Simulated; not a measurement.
Level of theory: DFT PBE, scalar-relativistic, plane waves, PAW. All cells share a 420 eV cutoff and Γ-centred k meshes spaced at most about 0.3 Å⁻¹ (about 0.25 or finer for metals, 2π included). No spin polarisation in the final relaxations.

All energies are static (0 K, no zero-point motion).

Two forms of ZnSe2 were relaxed alike.

A. Space group R-3m (No. 166), trigonal, a = 3.732 Å, c = 15.539 Å. Around Zn lie 6 Se at 2.60 Å; around Se lie 3 Zn at 2.60 Å.

B. Space group P4/mmm (No. 123), tetragonal, a = 4.157 Å, c = 3.808 Å. Zn has 8 Se at 2.82 Å; around Se lie 4 Zn at 2.82 Å and 4 Se at 2.94 Å.

Question: Which form is favoured at zero pressure, and by what margin per atom?

Answer: A is lower, by 99 meV/atom. A has the cadmium chloride type, space group R-3m (No. 166), 20.8 Å³/atom and no gap on its mesh; B has space group P4/mmm (No. 123), 21.9 Å³/atom and no gap. Counting Se atoms around Zn (those within 1.25 times the shortest such distance or 1.15 times the sum of covalent radii), A has Zn 6 and B has Zn 8. Both come from invented guesses. A third cell relaxed alike, in Pnnm, lies 261 meV/atom below the lower of the two.

No dispersion correction is applied, so the spacing and binding between layers, chains or molecules are poorly described (R-3m), and this can change margins and order among such cells. A magnetic state wasn't ruled out in cells without spin, among them R-3m. Cells relaxed within their symmetry can be saddle points.

Cost: 3 of the runs behind this (PBE cell relaxation; inputs of 3 to 6 atoms) took 61 s to 5.7 min of wall time each, on one thread of Intel Xeon at 2.7 GHz. Launch command: `dft run input.yaml --threads 1 --pin off --max-ram 2560MiB --backend cpu --events-out ev --progress --plain --runs-dir out`. The hosts were shared, and the program was a development build.
